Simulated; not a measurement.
BeS built on the wurtzite prototype, relaxed with r2SCAN: it is hexagonal, P6_3mc (No. 186); conventional cell a = 3.434 Å, c = 5.660 Å, 14.45 Å³ an atom. Be has 4 S at 2.11–2.12 Å; S has 4 Be at 2.11–2.12 Å. One-shot G0W0@PBE on a 6×6×2 mesh (contour deformation, no spin-orbit coupling), from a PBE gap of 3.686 eV over the mesh points (the G0W0 gap is indirect on the mesh); the number N of bands summed and the screening cutoff rise together. The calculation is spin-unpolarised, and the structure need not be a phase that has been made.

```csv
N,cutoff (eV),1000/N,G0W0 gap (eV)
101,80,9.901,4.810
225,140,4.444,4.998
```

Q: Lay a straight line in 1000/N through these rows.

A: The slope is -0.0345 eV per unit of 1000/N and the intercept 5.151 eV.

Q: Predict the gap at N = 407 (210 eV).

A: 5.151 + (-0.0345) × 2.457 = 5.066 eV; the run gives 5.092 eV, +0.026 eV from the line.

Q: With that run's result added, what limit do the last two rows suggest?

A: Their slope is (5.092 − 4.998)/(2.457 − 4.444) = -0.0473, which meets 1/N = 0 at 5.21 eV, against 5.151 eV from the first line. The slope steepens, so 1/N isn't yet asymptotic and the true limit probably lies higher still; the k mesh isn't extrapolated.

Timing: 3 timed runs behind this (inputs of 4 atoms) needed 14 s to 4 min of wall time each, on 2 threads (processor not recorded). Launch command: `dft run input.yaml --threads 2 --pin off --max-ram 3686MiB --backend cpu --events-out ev --progress --plain --runs-dir out`. The program was a development build.
